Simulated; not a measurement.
Theory: DFT PBE, scalar-relativistic, plane waves, PAW. Settings: cutoff 420 eV, Γ-centred meshes spaced at most about 0.3 Å⁻¹, and about 0.25 Å⁻¹ or finer for metals (2π included), Gaussian smearing. No spin polarisation.

Each guess is relaxed in cell and atoms at zero pressure, on a coarse mesh first where it starts far from rest and then on a converged one. The steps can't lower the symmetry of the start, but it can rise. Energies are static (0 K, no zero-point motion).

Two unrelaxed guesses for MgTe₅:

A.

```cif
data_structure
_symmetry_space_group_name_H-M 'P-6m2'
_symmetry_Int_Tables_number 187
_cell_length_a 6.7825
_cell_length_b 6.7825
_cell_length_c 4.7725
_cell_angle_alpha 90.000
_cell_angle_beta 90.000
_cell_angle_gamma 120.000
_cell_volume 190.13
loop_
_atom_site_label
_atom_site_type_symbol
_atom_site_symmetry_multiplicity
_atom_site_Wyckoff_symbol
_atom_site_fract_x
_atom_site_fract_y
_atom_site_fract_z
_atom_site_occupancy
Mg1 Mg 1 f 0.66667 0.33333 0.50000 1
Te1 Te 3 k 0.88049 0.11951 0.50000 1
Te2 Te 1 e 0.66667 0.33333 0.00000 1
Te3 Te 1 c 0.33333 0.66667 0.00000 1
```

B.

```cif
data_structure
_symmetry_space_group_name_H-M 'P-62m'
_symmetry_Int_Tables_number 189
_cell_length_a 6.5152
_cell_length_b 6.5152
_cell_length_c 5.9738
_cell_angle_alpha 90.000
_cell_angle_beta 90.000
_cell_angle_gamma 120.000
_cell_volume 219.60
loop_
_atom_site_label
_atom_site_type_symbol
_atom_site_symmetry_multiplicity
_atom_site_Wyckoff_symbol
_atom_site_fract_x
_atom_site_fract_y
_atom_site_fract_z
_atom_site_occupancy
Mg1 Mg 1 a 0.00000 0.00000 0.00000 1
Te1 Te 3 g 0.31303 0.00000 0.50000 1
Te2 Te 2 c 0.33333 0.66667 0.00000 1
```

Task: Do they relax into the same structure? If not, which is lower?

Result: No. B ends lower, by 0.63 eV/atom. A: P-6m2 at 31.7 Å³/atom → P-6m2 at 47.4 Å³/atom; B: P-62m at 36.6 Å³/atom → P-62m at 30.7 Å³/atom. Counting Te atoms around Mg (those within 1.25 times the shortest such distance or 1.15 times the sum of covalent radii, 1.27 where that leaves under three), the end of A has Mg 5 and the end of B has Mg 6. The end of A holds Te–Te units of three or more atoms (shortest 2.84 Å); in the end of B the shortest Te–Te distance is 3.22 Å, near bonding range too. End of A. Conventional cell: a = 7.857 Å, c = 5.316 Å. Mg has 2 Te at 2.66 Å and 3 Te at 2.90 Å; Te on a site of symmetry mm2 has 2 Te at 2.84 Å, 1 Mg at 2.90 Å, 2 Te at 3.93 Å, 4 Te at 4.78 Å and 2 Te at 5.02 Å; around Te on a site of symmetry -6m2 lie 2 Mg at 2.66 Å, 6 Te at 3.93 Å and 3 Te at 4.54 Å; 1 more site not described. End of B. Conventional cell: a = 7.163 Å, c = 4.139 Å. Mg is surrounded by 6 Te at 3.06 Å; Te on a site of symmetry m2m is surrounded by 2 Mg at 3.06 Å and 4 Te at 3.22 Å; around Te on a site of symmetry -6 lie 6 Te at 3.22 Å.

Ends held by symmetry can be saddle points. Neither end is the lowest form computed: that has space group P4/mmm (No. 123) and lies 170 meV/atom below the better end. Spin–orbit coupling, which can matter for Te, is left out. Te stands nearly free of neighbours here, and without spin polarisation the energy of such atoms comes out too high. Some structure types and database cells were kept out of the candidates from the start, so a known form may be missing.
